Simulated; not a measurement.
# Mg/AlN/Mg: conductance against the thickness of the layer, part 2 of 3

How fast does the current through Mg/AlN/Mg fall with each added layer? Both electrodes are Mg hcp(0001); the barrier is AlN wurtzite(0001) (whole bilayers). In the first transport cell, after relaxation, the nearest pair of electrode and barrier is Mg–N at 2.52 Å, at a slant, at the lower face and Mg–Al at 3.10 Å, at a slant, at the upper one. All share a net of side 3.16 Å, which strains the lower electrode by -0.9 % and the barrier by +1.0 %, against typed lattice constants near PBE's. The first steps treat the bulk electrodes alone.

PBE DFT, plane waves, PAW files (the session's first sound run).

So far, transmission at the Fermi level (a spin, zone mean): step 4 (transmission over a wide range of energy) 0.00226. Also channels of the lower lead: step 4 0.840.

## Step 5: Conductance, atomic planes in the barrier 4, gap between the electrodes 7.43 Å

System of this step: Mg/AlN/Mg. The cell holds 26 atoms: 22 Mg, 2 N and 2 Al. Cell: a = 3.160 Å, b = 3.160 Å, c = 73.195 Å, α = 90.0°, β = 90.0°, γ = 120.0°. Regions: left electrode, 11 atoms (11 Mg); barrier, 4 atoms (2 N and 2 Al); right electrode, 11 atoms (11 Mg). Vacuum lies along c.

The conductance needs T(E) within ten thermal energies of the Fermi level, on steps under 1.5 kT, and a finer mesh (30×30), since the current can rest on few wavevectors.

Input file input.yaml:

```yaml
crystal:
  lattice:
    - [3.16, 0.0, 0.0]
    - [-1.58, 2.736640276, 0.0]
    - [0.0, 0.0, 73.1949201755]
  atoms:
    - { symbol: Mg, position: [0.33333333, 0.66666667, 0.095635052] }
    - { symbol: Mg, position: [0.0, 0.0, 0.131060067] }
    - { symbol: Mg, position: [0.33333333, 0.66666667, 0.1664850819] }
    - { symbol: Mg, position: [0.0, 0.0, 0.2019100968] }
    - { symbol: Mg, position: [0.33333333, 0.66666667, 0.2373351118] }
    - { symbol: Mg, position: [0.0, 0.0, 0.2727601267] }
    - { symbol: Mg, position: [0.33333333, 0.66666667, 0.3081851417] }
    - { symbol: Mg, position: [0.0, 0.0, 0.3436101566] }
    - { symbol: Mg, position: [0.33333333, 0.66666667, 0.3790351715] }
    - { symbol: Mg, position: [0.0, 0.0, 0.4144601865] }
    - { symbol: Mg, position: [0.33333333, 0.66666667, 0.4482572508] }
    - { symbol: "N", position: [0.66666667, 0.33333333, 0.4720091714] }
    - { symbol: Al, position: [0.0, 0.0, 0.4808632601] }
    - { symbol: "N", position: [0.0, 0.0, 0.5068885949] }
    - { symbol: Al, position: [0.66666667, 0.33333333, 0.5155145397] }
    - { symbol: Mg, position: [0.0, 0.0, 0.5497405004] }
    - { symbol: Mg, position: [0.66666667, 0.33333333, 0.5855398135] }
    - { symbol: Mg, position: [0.0, 0.0, 0.6209648285] }
    - { symbol: Mg, position: [0.66666667, 0.33333333, 0.6563898434] }
    - { symbol: Mg, position: [0.0, 0.0, 0.6918148583] }
    - { symbol: Mg, position: [0.66666667, 0.33333333, 0.7272398733] }
    - { symbol: Mg, position: [0.0, 0.0, 0.7626648882] }
    - { symbol: Mg, position: [0.66666667, 0.33333333, 0.7980899032] }
    - { symbol: Mg, position: [0.0, 0.0, 0.8335149181] }
    - { symbol: Mg, position: [0.66666667, 0.33333333, 0.868939933] }
    - { symbol: Mg, position: [0.0, 0.0, 0.904364948] }
kpoints:
  mp_grid: { grid: [12, 12, 1] }
scf:
  occupations: { method: fermi_dirac, width: 0.1 }
  max_iter: 150
hamiltonian:
  xc: pbe
output:
  transmission:
    kmesh: [30, 30]
    e_range: [-0.26, 0.27]
    de: 0.0375
    leads: [[4, 6], [20, 22]]
```

The run is started by

```
$ dft run input.yaml --threads 4 --pin off --max-ram 12288MiB --backend cpu --events-out ev --progress --plain --runs-dir out
```

The job ended after 96 s (4 threads of Intel Xeon Platinum 8488C (Sapphire Rapids), shared host; peak memory 2.6 GiB; 5.8 min of CPU time).

Numbers from this step:

One spin. Table of transmission, zone mean by energy, zero at the Fermi level:

| energy (eV) | transmission, zone mean |
| --- | --- |
| -0.260 | 0.0566 |
| -0.223 | 0.0609 |
| -0.185 | 0.0632 |
| -0.147 | 0.0672 |
| -0.110 | 0.0673 |
| -0.072 | 0.0670 |
| -0.035 | 0.0730 |
| 0.003 | 0.0735 |
| 0.040 | 0.0800 |
| 0.077 | 0.0801 |
| 0.115 | 0.0804 |
| 0.152 | 0.0796 |
| 0.190 | 0.0840 |
| 0.228 | 0.0879 |
| 0.265 | 0.0887 |

One spin. The open channels, zone mean by energy, zero at the Fermi level:

| energy (eV) | lower lead | upper lead |
| --- | --- | --- |
| -0.260 | 0.801 | 0.814 |
| -0.223 | 0.868 | 0.868 |
| -0.185 | 0.861 | 0.861 |
| -0.147 | 0.888 | 0.888 |
| -0.110 | 0.828 | 0.828 |
| -0.072 | 0.821 | 0.821 |
| -0.035 | 0.861 | 0.861 |
| 0.003 | 0.848 | 0.828 |
| 0.040 | 0.908 | 0.908 |
| 0.077 | 0.921 | 0.908 |
| 0.115 | 0.908 | 0.908 |
| 0.152 | 0.868 | 0.868 |
| 0.190 | 0.921 | 0.908 |
| 0.228 | 0.974 | 0.974 |
| 0.265 | 1.00 | 1.00 |

Transmission over k1 and k2. At 0.0025 eV from the Fermi level.

Ten even steps from '0' (0.000) to '9' (0.473), each cell a mean:
```
646001100011004465440001100245
533011000000101332540000000014
100111000000001110100000000000
011100000000000001110000010000
110000000000000000000111000001
100000000011110000000001100001
010000000112222110000000100000
011000001123343321000000110222
401000001134566543210000010355
630100000124678875321000010066
645010000123579997532100001064
666011000012457998642100000104
555201000001235676543110000100
134301100000123444432110000011
000000100000001122222100000001
100000110000000011111000000000
110000011000000000000000000001
000000000001100000000000000111
000000000000001100000000001100
430000000003411111000000011011
654100110004456530011000110065
665400111001556564300111100365
```
Columns: k1 (b1) from -0.5 to 0.467; rows upwards: k2 (b2) from -0.5 to 0.467.

G = 6.7e13 S/m² (1/G = 0.0150 Ω µm²). The largest error estimate is 9.3 %, from the leads' potential steps. In the worse lead the potential repeats within 24 meV, which the program lets pass, though it still puts 9.3 % of error on the junction's conductance through them. By hand, Landauer's formula with T at one energy: G = (e²/h) ΣT / A = 3.874e-5 S × 0.147 / 8.648 Å² = 6.6e13 S/m², with T summed over both spins. The printed value averages T over the Fermi window and is 1.0 times this.

## Step 6: Conductance, 30 atoms

System of this step: Mg/AlN/Mg. The cell holds 30 atoms: 22 Mg, 4 N and 4 Al. Cell: a = 3.160 Å, b = 3.160 Å, c = 78.200 Å, α = 90.0°, β = 90.0°, γ = 120.0°. Regions: left electrode, 11 atoms (11 Mg); barrier, 8 atoms (4 N and 4 Al); right electrode, 11 atoms (11 Mg). Vacuum lies along c.

Barrier layers are added or taken out in the middle, and the relaxed faces stay.

Input file input.yaml:

```yaml
crystal:
  lattice:
    - [3.16, 0.0, 0.0]
    - [-1.58, 2.736640276, 0.0]
    - [0.0, 0.0, 78.199616822]
  atoms:
    - { symbol: Mg, position: [0.33333333, 0.66666667, 0.0895145051] }
    - { symbol: Mg, position: [0.0, 0.0, 0.1226723548] }
    - { symbol: Mg, position: [0.33333333, 0.66666667, 0.1558302045] }
    - { symbol: Mg, position: [0.0, 0.0, 0.1889880542] }
    - { symbol: Mg, position: [0.33333333, 0.66666667, 0.2221459039] }
    - { symbol: Mg, position: [0.0, 0.0, 0.2553037536] }
    - { symbol: Mg, position: [0.33333333, 0.66666667, 0.2884616033] }
    - { symbol: Mg, position: [0.0, 0.0, 0.3216194529] }
    - { symbol: Mg, position: [0.33333333, 0.66666667, 0.3547773026] }
    - { symbol: Mg, position: [0.0, 0.0, 0.3879351523] }
    - { symbol: Mg, position: [0.33333333, 0.66666667, 0.4195692386] }
    - { symbol: "N", position: [0.66666667, 0.33333333, 0.4418010603] }
    - { symbol: Al, position: [0.0, 0.0, 0.4500884962] }
    - { symbol: "N", position: [0.0, 0.0, 0.4744482358] }
    - { symbol: Al, position: [0.66666667, 0.33333333, 0.4819855278] }
    - { symbol: "N", position: [0.66666667, 0.33333333, 0.5063958539] }
    - { symbol: Al, position: [0.0, 0.0, 0.5139926261] }
    - { symbol: "N", position: [0.0, 0.0, 0.5384472277] }
    - { symbol: Al, position: [0.66666667, 0.33333333, 0.5465211208] }
    - { symbol: Mg, position: [0.0, 0.0, 0.5785566545] }
    - { symbol: Mg, position: [0.66666667, 0.33333333, 0.6120648477] }
    - { symbol: Mg, position: [0.0, 0.0, 0.6452226974] }
    - { symbol: Mg, position: [0.66666667, 0.33333333, 0.6783805471] }
    - { symbol: Mg, position: [0.0, 0.0, 0.7115383967] }
    - { symbol: Mg, position: [0.66666667, 0.33333333, 0.7446962464] }
    - { symbol: Mg, position: [0.0, 0.0, 0.7778540961] }
    - { symbol: Mg, position: [0.66666667, 0.33333333, 0.8110119458] }
    - { symbol: Mg, position: [0.0, 0.0, 0.8441697955] }
    - { symbol: Mg, position: [0.66666667, 0.33333333, 0.8773276452] }
    - { symbol: Mg, position: [0.0, 0.0, 0.9104854949] }
kpoints:
  mp_grid: { grid: [12, 12, 1] }
scf:
  occupations: { method: fermi_dirac, width: 0.1 }
  max_iter: 150
hamiltonian:
  xc: pbe
output:
  transmission:
    kmesh: [30, 30]
    e_range: [-0.26, 0.27]
    de: 0.0375
    leads: [[4, 6], [24, 26]]
```

Wall time 2 min (4 threads); peak memory 3 GiB; 7.2 min of CPU time.

This step gave:

```yaml
free_energy: -46018.8346 eV
fermi_energy: 4.977 eV
transmission_at_the_fermi_level_a_spin_zone_mean: 0.002307
potential_step_in_the_lower_lead: 24.2 meV
potential_step_in_the_upper_lead: 12.9 meV
ballistic_conductance_of_the_upper_lead: 7.72e14 S/m²
junction_conductance: 2.09e12 S/m²
error_estimates_by_source_in_the_log_s_order: 0.3, 13.7, 7.5, 6.5, 4.9 %
resistance_area_product_beyond_the_leads: 0.4782 Ω um²
```

One spin. Table of transmission, zone mean by energy, zero at the Fermi level:

```csv
energy (eV),"transmission, zone mean"
-0.260,0.00170
-0.223,0.00181
-0.185,0.00188
-0.147,0.00201
-0.110,0.00205
-0.072,0.00209
-0.035,0.00225
0.003,0.00231
0.040,0.00248
0.077,0.00253
0.115,0.00260
0.152,0.00265
0.190,0.00284
0.228,0.00302
0.265,0.00308
```

One spin. Open channels, zone mean against energy, zero at the Fermi level:

(Unchanged from step 5.)

Transmission over k1 and k2. At 0.0025 eV from the Fermi level; zeros and values more than six decades under the largest are shown at that floor.

log10 of the mean of each cell; the least values stand at a floor. Values, 12 rows by 16 columns:
```
-2.2 -2.4 -3.9 -3.7 -4.2 -4.0 -3.7 -2.7 -2.2 -2.3 -2.6 -4.2 -3.3 -3.7 -3.1 -2.4
-3.2 -3.8 -3.3 -3.4 -3.9 -4.0 -3.7 -3.4 -3.4 -3.3 -3.3 -7.2 -4.1 -3.4 -4.1 -3.5
-3.6 -3.9 -3.5 -4.3 -4.1 -4.2 -4.4 -4.2 -3.9 -3.6 -3.8 -3.6 -3.3 -3.5 -3.8 -3.2
-3.8 -4.2 -3.9 -4.3 -4.2 -3.4 -2.9 -3.0 -3.5 -4.3 -4.1 -4.0 -3.8 -3.9 -7.2 -4.2
-2.7 -3.7 -3.6 -4.4 -3.9 -2.7 -2.0 -1.8 -2.0 -2.6 -3.7 -4.3 -3.7 -3.6 -2.7 -2.3
-2.1 -2.6 -3.3 -3.9 -4.0 -2.8 -1.9 -1.4 -1.3 -1.8 -2.6 -3.8 -4.0 -3.3 -3.1 -2.1
-2.1 -2.3 -3.5 -3.4 -4.1 -3.7 -2.5 -1.8 -1.4 -1.6 -2.2 -3.2 -4.1 -3.7 -3.4 -2.7
-2.8 -2.6 -3.4 -3.8 -3.9 -4.2 -3.8 -2.8 -2.2 -2.1 -2.5 -3.2 -4.3 -4.2 -3.7 -3.8
-3.4 -4.0 -7.2 -3.4 -3.9 -4.0 -4.0 -4.2 -4.0 -3.6 -3.7 -4.2 -4.0 -4.5 -3.8 -4.3
-3.5 -3.5 -3.4 -3.4 -3.5 -3.9 -3.6 -3.4 -3.6 -4.5 -4.4 -4.5 -4.3 -3.4 -3.4 -3.7
-2.5 -3.3 -4.2 -3.5 -4.4 -3.6 -2.6 -2.8 -2.9 -3.5 -3.7 -3.9 -3.6 -3.4 -3.5 -2.7
-2.1 -2.3 -3.4 -3.4 -3.4 -3.5 -2.4 -2.1 -2.1 -2.5 -3.4 -3.8 -3.7 -3.7 -2.8 -2.1
```
Columns: k1 (b1) from -0.5 to 0.467; rows upwards: k2 (b2) from -0.5 to 0.467.

G = 2.1e12 S/m² (1/G = 0.479 Ω µm²), 0.031 times the step before of this kind. The largest error estimate is 14 %. In the worse lead the potential repeats within 24.2 meV, which the program lets pass, though it still puts 6.5 % of error on the junction's conductance through them.

## Step 7: Conductance, atomic planes in the barrier 12, gap between the electrodes 17.44 Å

System of this step: Mg/AlN/Mg. The cell holds 34 atoms: 22 Mg, 6 N and 6 Al. Cell: a = 3.160 Å, b = 3.160 Å, c = 83.204 Å, α = 90.0°, β = 90.0°, γ = 120.0°. Regions: left electrode, 11 atoms (11 Mg); barrier, 12 atoms (6 N and 6 Al); right electrode, 11 atoms (11 Mg). Vacuum lies along c.

Input file input.yaml:

```yaml
crystal:
  lattice:
    - [3.16, 0.0, 0.0]
    - [-1.58, 2.736640276, 0.0]
    - [0.0, 0.0, 83.2043134686]
  atoms:
    - { symbol: Mg, position: [0.33333333, 0.66666667, 0.0841302537] }
    - { symbol: Mg, position: [0.0, 0.0, 0.1152936758] }
    - { symbol: Mg, position: [0.33333333, 0.66666667, 0.1464570979] }
    - { symbol: Mg, position: [0.0, 0.0, 0.17762052] }
    - { symbol: Mg, position: [0.33333333, 0.66666667, 0.2087839421] }
    - { symbol: Mg, position: [0.0, 0.0, 0.2399473641] }
    - { symbol: Mg, position: [0.33333333, 0.66666667, 0.2711107862] }
    - { symbol: Mg, position: [0.0, 0.0, 0.3022742083] }
    - { symbol: Mg, position: [0.33333333, 0.66666667, 0.3334376304] }
    - { symbol: Mg, position: [0.0, 0.0, 0.3646010525] }
    - { symbol: Mg, position: [0.33333333, 0.66666667, 0.3943323648] }
    - { symbol: "N", position: [0.66666667, 0.33333333, 0.4152269538] }
    - { symbol: Al, position: [0.0, 0.0, 0.4230159047] }
    - { symbol: "N", position: [0.0, 0.0, 0.4459104185] }
    - { symbol: Al, position: [0.66666667, 0.33333333, 0.4529943463] }
    - { symbol: "N", position: [0.66666667, 0.33333333, 0.4759364038] }
    - { symbol: Al, position: [0.0, 0.0, 0.4830762341] }
    - { symbol: "N", position: [0.0, 0.0, 0.506059904] }
    - { symbol: Al, position: [0.66666667, 0.33333333, 0.5131438318] }
    - { symbol: "N", position: [0.66666667, 0.33333333, 0.5360858893] }
    - { symbol: Al, position: [0.0, 0.0, 0.5432257196] }
    - { symbol: "N", position: [0.0, 0.0, 0.5662093895] }
    - { symbol: Al, position: [0.66666667, 0.33333333, 0.5737976421] }
    - { symbol: Mg, position: [0.0, 0.0, 0.6039062549] }
    - { symbol: Mg, position: [0.66666667, 0.33333333, 0.6353989475] }
    - { symbol: Mg, position: [0.0, 0.0, 0.6665623696] }
    - { symbol: Mg, position: [0.66666667, 0.33333333, 0.6977257917] }
    - { symbol: Mg, position: [0.0, 0.0, 0.7288892138] }
    - { symbol: Mg, position: [0.66666667, 0.33333333, 0.7600526359] }
    - { symbol: Mg, position: [0.0, 0.0, 0.7912160579] }
    - { symbol: Mg, position: [0.66666667, 0.33333333, 0.82237948] }
    - { symbol: Mg, position: [0.0, 0.0, 0.8535429021] }
    - { symbol: Mg, position: [0.66666667, 0.33333333, 0.8847063242] }
    - { symbol: Mg, position: [0.0, 0.0, 0.9158697463] }
kpoints:
  mp_grid: { grid: [12, 12, 1] }
scf:
  occupations: { method: fermi_dirac, width: 0.1 }
  max_iter: 150
hamiltonian:
  xc: pbe
output:
  transmission:
    kmesh: [30, 30]
    e_range: [-0.26, 0.27]
    de: 0.0375
    leads: [[4, 6], [28, 30]]
```

It took 2.2 min on 4 threads; peak memory 3.3 GiB; 8.2 min of CPU time.

One spin. Transmission, zone mean against energy, zero at the Fermi level:

| energy (eV) | transmission, zone mean |
| --- | --- |
| -0.260 | 8.1e-5 |
| -0.223 | 8.5e-5 |
| -0.185 | 8.9e-5 |
| -0.147 | 9.5e-5 |
| -0.110 | 9.9e-5 |
| -0.072 | 1.0e-4 |
| -0.035 | 1.1e-4 |
| 0.003 | 1.1e-4 |
| 0.040 | 1.2e-4 |
| 0.077 | 1.3e-4 |
| 0.115 | 1.4e-4 |
| 0.152 | 1.4e-4 |
| 0.190 | 1.5e-4 |
| 0.228 | 1.6e-4 |
| 0.265 | 1.7e-4 |

G = 1.0e11 S/m² (1/G = 9.72 Ω µm²), 0.049 times the step before of this kind. The largest error estimate is 13 %, from the mesh across the current. In the worse lead the potential repeats within 24.2 meV, which the program lets pass, though it still puts 8 % of error on the junction's conductance through them.

## Step 8: Conductance on a fine mesh, atomic planes in the barrier 16, gap between the electrodes 22.44 Å

System of this step: Mg/AlN/Mg. The cell holds 38 atoms: 22 Mg, 8 N and 8 Al. Cell: a = 3.160 Å, b = 3.160 Å, c = 88.209 Å, α = 90.0°, β = 90.0°, γ = 120.0°. Regions: left electrode, 11 atoms (11 Mg); barrier, 16 atoms (8 N and 8 Al); right electrode, 11 atoms (11 Mg). Vacuum lies along c.

Input file input.yaml:

```yaml
crystal:
  lattice:
    - [3.16, 0.0, 0.0]
    - [-1.58, 2.736640276, 0.0]
    - [0.0, 0.0, 88.2090101152]
  atoms:
    - { symbol: Mg, position: [0.33333333, 0.66666667, 0.0793569726] }
    - { symbol: Mg, position: [0.0, 0.0, 0.108752282] }
    - { symbol: Mg, position: [0.33333333, 0.66666667, 0.1381475913] }
    - { symbol: Mg, position: [0.0, 0.0, 0.1675429007] }
    - { symbol: Mg, position: [0.33333333, 0.66666667, 0.19693821] }
    - { symbol: Mg, position: [0.0, 0.0, 0.2263335194] }
    - { symbol: Mg, position: [0.33333333, 0.66666667, 0.2557288288] }
    - { symbol: Mg, position: [0.0, 0.0, 0.2851241381] }
    - { symbol: Mg, position: [0.33333333, 0.66666667, 0.3145194475] }
    - { symbol: Mg, position: [0.0, 0.0, 0.3439147568] }
    - { symbol: Mg, position: [0.33333333, 0.66666667, 0.3719592097] }
    - { symbol: "N", position: [0.66666667, 0.33333333, 0.3916683067] }
    - { symbol: Al, position: [0.0, 0.0, 0.3990153375] }
    - { symbol: "N", position: [0.0, 0.0, 0.4206108899] }
    - { symbol: Al, position: [0.66666667, 0.33333333, 0.4272928983] }
    - { symbol: "N", position: [0.66666667, 0.33333333, 0.448933297] }
    - { symbol: Al, position: [0.0, 0.0, 0.4556680361] }
    - { symbol: "N", position: [0.0, 0.0, 0.4773476862] }
    - { symbol: Al, position: [0.66666667, 0.33333333, 0.4840296947] }
    - { symbol: "N", position: [0.66666667, 0.33333333, 0.5056700933] }
    - { symbol: Al, position: [0.0, 0.0, 0.5124048325] }
    - { symbol: "N", position: [0.0, 0.0, 0.5340844826] }
    - { symbol: Al, position: [0.66666667, 0.33333333, 0.5407664911] }
    - { symbol: "N", position: [0.66666667, 0.33333333, 0.5624068897] }
    - { symbol: Al, position: [0.0, 0.0, 0.5691416289] }
    - { symbol: "N", position: [0.0, 0.0, 0.590821279] }
    - { symbol: Al, position: [0.66666667, 0.33333333, 0.5979789985] }
    - { symbol: Mg, position: [0.0, 0.0, 0.626379345] }
    - { symbol: Mg, position: [0.66666667, 0.33333333, 0.6560852432] }
    - { symbol: Mg, position: [0.0, 0.0, 0.6854805525] }
    - { symbol: Mg, position: [0.66666667, 0.33333333, 0.7148758619] }
    - { symbol: Mg, position: [0.0, 0.0, 0.7442711712] }
    - { symbol: Mg, position: [0.66666667, 0.33333333, 0.7736664806] }
    - { symbol: Mg, position: [0.0, 0.0, 0.80306179] }
    - { symbol: Mg, position: [0.66666667, 0.33333333, 0.8324570993] }
    - { symbol: Mg, position: [0.0, 0.0, 0.8618524087] }
    - { symbol: Mg, position: [0.66666667, 0.33333333, 0.891247718] }
    - { symbol: Mg, position: [0.0, 0.0, 0.9206430274] }
kpoints:
  mp_grid: { grid: [12, 12, 1] }
scf:
  occupations: { method: fermi_dirac, width: 0.1 }
  max_iter: 150
hamiltonian:
  xc: pbe
output:
  transmission:
    kmesh: [30, 30]
    e_range: [-0.26, 0.27]
    de: 0.0375
    leads: [[4, 6], [32, 34]]
```

Elapsed: 2.5 min, on 4 threads; peak memory 3.7 GiB; 9.2 min of CPU time.

G = 6.5e9 S/m² (1/G = 153 Ω µm²), 0.064 times the step before of this kind. The largest error estimate is 17 %, from the mesh across the current. In the worse lead the potential repeats within 24.2 meV, which the program lets pass, though it still puts 7.4 % of error on the junction's conductance through them.

## Step 9: The series together

Times are for 4 threads of Intel Xeon Platinum 8488C (Sapphire Rapids), shared host. The series side by side:

| no. | gap between the electrodes (Å) | junction conductance (S/m²) | resistance-area product beyond the leads (Ω um²) | time | memory (GiB) |
| --- | --- | --- | --- | --- | --- |
| 1 | 7.43 | 6.67e13 | 0.01371 | 96 s | 2.6 |
| 2 | 12.43 | 2.09e12 | 0.4782 | 2 min | 3.0 |
| 3 | 17.44 | 1.03e11 | 9.714 | 2.2 min | 3.3 |
| 4 | 22.44 | 6.54e9 | 152.9 | 2.5 min | 3.7 |

The runs together. Table of transmission, zone mean by energy, zero at the Fermi level:

| energy (eV) | 7.43 | 12.43 | 17.44 | 22.44 |
| --- | --- | --- | --- | --- |
| -0.260 | 0.0566 | 0.00170 | 8.1e-5 | 4.7e-6 |
| -0.223 | 0.0609 | 0.00181 | 8.5e-5 | 5.0e-6 |
| -0.185 | 0.0632 | 0.00188 | 8.9e-5 | 5.3e-6 |
| -0.147 | 0.0672 | 0.00201 | 9.5e-5 | 5.6e-6 |
| -0.110 | 0.0673 | 0.00205 | 9.9e-5 | 6.0e-6 |
| -0.072 | 0.0670 | 0.00209 | 1.0e-4 | 6.3e-6 |
| -0.035 | 0.0730 | 0.00225 | 1.1e-4 | 6.8e-6 |
| 0.003 | 0.0735 | 0.00231 | 1.1e-4 | 7.3e-6 |
| 0.040 | 0.0800 | 0.00248 | 1.2e-4 | 7.9e-6 |
| 0.077 | 0.0801 | 0.00253 | 1.3e-4 | 8.5e-6 |
| 0.115 | 0.0804 | 0.00260 | 1.4e-4 | 9.2e-6 |
| 0.152 | 0.0796 | 0.00265 | 1.4e-4 | 9.9e-6 |
| 0.190 | 0.0840 | 0.00284 | 1.5e-4 | 1.1e-5 |
| 0.228 | 0.0879 | 0.00302 | 1.6e-4 | 1.2e-5 |
| 0.265 | 0.0887 | 0.00308 | 1.7e-4 | 1.3e-5 |

## Step 10: Fit against thickness

This step: Fit of the logarithm of the conductance against the barrier's thickness, from PBE DFT, plane waves, PAW files.

No new run: the logarithm is fitted against the thickness.

Numbers from this step:

- decay constant of the conductance: 0.61 Å⁻¹
- r.m.s. misfit of ln G: 0.18

From the end points alone, β = ln(6.67e+13 / 6.54e+09) / 15.01 Å = 9.23 / 15.01 Å = 0.61 Å⁻¹.

[end of part 2 of 3]

[Logs are printed without paths, hosts, clocks, repeated set-up lines and the standing remarks that a program may print on its own settings, such as how far it seeks lower states.]

[Hosts, paths, dates, database ids (printed as entryN), source tags and the programs' standing remarks are cut or masked in the printed files.]
